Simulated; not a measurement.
Input deck for the program, then the block of the output on the nuclei.

The cell is a COD entry (perhaps calculated rather than measured), relaxed with PBE at fixed cell and then changed (equal xy, yz and zx engineering shear strains of -3 %, ions relaxed).

```yaml
crystal:
  lattice:
    - [4.5361, -0.0680415, -0.0680415]
    - [-0.0944895, 6.2993, -0.0944895]
    - [-0.066156, -0.066156, 4.4104]
  atoms:
    - { symbol: Li, position: [0.4484959054, 0.75, 0.4896619243] }
    - { symbol: Li, position: [0.0515040946, 0.25, 0.9896619243] }
    - { symbol: Li, position: [0.9484959054, 0.75, 0.0103380757] }
    - { symbol: Li, position: [0.5515040946, 0.25, 0.5103380757] }
    - { symbol: Be, position: [0.0, 0.0, 0.5] }
    - { symbol: Be, position: [0.5, 0.0, 0.0] }
    - { symbol: Be, position: [0.5, 0.5, 0.0] }
    - { symbol: Be, position: [0.0, 0.5, 0.5] }
    - { symbol: H, position: [0.7067944048, 0.9631810361, 0.2914454801] }
    - { symbol: H, position: [0.7932055952, 0.0368189639, 0.7914454801] }
    - { symbol: H, position: [0.2067944048, 0.5368189639, 0.2085545199] }
    - { symbol: H, position: [0.2932055952, 0.4631810361, 0.7085545199] }
    - { symbol: H, position: [0.2932055952, 0.0368189639, 0.7085545199] }
    - { symbol: H, position: [0.2067944048, 0.9631810361, 0.2085545199] }
    - { symbol: H, position: [0.7932055952, 0.4631810361, 0.7914454801] }
    - { symbol: H, position: [0.7067944048, 0.5368189639, 0.2914454801] }
    - { symbol: H, position: [0.9837945028, 0.25, 0.4278589963] }
    - { symbol: H, position: [0.5162054972, 0.75, 0.9278589963] }
    - { symbol: H, position: [0.4837945028, 0.25, 0.0721410037] }
    - { symbol: H, position: [0.0162054972, 0.75, 0.5721410037] }
kpoints:
  mp_grid: { grid: [6, 5, 6] }
scf:
  occupations: { method: fermi_dirac, width: 0.02 }
hamiltonian:
  xc: pbe
  pseudopotentials: { kind: paw }
output:
  forces: true
  stress: true
  populations: true
  efg:
    quadrupole_moments_barn: { Li: -0.0401, Be: 0.05288, H: 0.00285783 }
    contact_densities: true
relax:
  f_tol: 0.02
  max_steps: 60
```

```sh
dft run input.yaml --threads 1 --pin off --max-ram 3072MiB --backend cpu --events-out ev --progress --plain --runs-dir out
```

The run relaxes the ions first, and the block belongs to the relaxed positions.

Of the output, the block on the nuclei alone is shown; the set-up, the SCF iterations, energies, forces and stress are cut. One atom of each set with nearly equal values is shown.

```
--- PAW observables at the nuclei: V_zz in 10²¹ V/m², potentials from the cell's mean, atoms counted from 1 ---
  atom   1  Li V_zz =    -0.027368   η = 0.8887   by run symmetry: allowed   C_q = +0.0265 MHz
            electrostatic potential = -164.162874 V   contact ρ = 94.364126 e/Å³
  atom   2  Li V_zz =    -0.042184   η = 0.8488   by run symmetry: allowed   C_q = +0.0409 MHz
            electrostatic potential = -164.226585 V   contact ρ = 94.376871 e/Å³
  atom   5  Be V_zz =    +0.033054   η = 0.7268   by run symmetry: allowed   C_q = +0.0423 MHz
            electrostatic potential = -236.770094 V   contact ρ = 238.205749 e/Å³
  atom   6  Be V_zz =    +0.105649   η = 0.2334   by run symmetry: allowed   C_q = +0.1351 MHz
            electrostatic potential = -236.762895 V   contact ρ = 238.207726 e/Å³
  atom   7  Be V_zz =    -0.135093   η = 0.6899   by run symmetry: allowed   C_q = -0.1727 MHz
            electrostatic potential = -236.827602 V   contact ρ = 238.227807 e/Å³
  atom   8  Be V_zz =    -0.062084   η = 0.6314   by run symmetry: allowed   C_q = -0.0794 MHz
            electrostatic potential = -236.812177 V   contact ρ = 238.215697 e/Å³
  atom   9  H  V_zz =    +0.779391   η = 0.1234   by run symmetry: allowed   C_q = +0.0539 MHz
            electrostatic potential = -38.460411 V   contact ρ = 3.026821 e/Å³
  atom  10  H  V_zz =    +0.638267   η = 0.1899   by run symmetry: allowed   C_q = +0.0441 MHz
            electrostatic potential = -38.424403 V   contact ρ = 2.977760 e/Å³
  atom  11  H  V_zz =    +0.636369   η = 0.0155   by run symmetry: allowed   C_q = +0.0440 MHz
            electrostatic potential = -38.424056 V   contact ρ = 2.979083 e/Å³
  atom  12  H  V_zz =    +0.785819   η = 0.1155   by run symmetry: allowed   C_q = +0.0543 MHz
            electrostatic potential = -38.485970 V   contact ρ = 3.020098 e/Å³
  atom  17  H  V_zz =    +0.745623   η = 0.1907   by run symmetry: allowed   C_q = +0.0515 MHz
            electrostatic potential = -38.464154 V   contact ρ = 3.019954 e/Å³
  atom  18  H  V_zz =    +0.735196   η = 0.1772   by run symmetry: allowed   C_q = +0.0508 MHz
            electrostatic potential = -38.467293 V   contact ρ = 3.023902 e/Å³
```

The relaxation (2 steps) took 70 s of wall time (70 s of CPU time) and 0.66 GiB at its peak, on 1 thread of AMD EPYC 7R43 64-Core Processor (Zen 3) (x86_64; 48 cores open to the job, memory cap 3.0 GiB, no GPU), a shared host with a load of 0.9 a core.
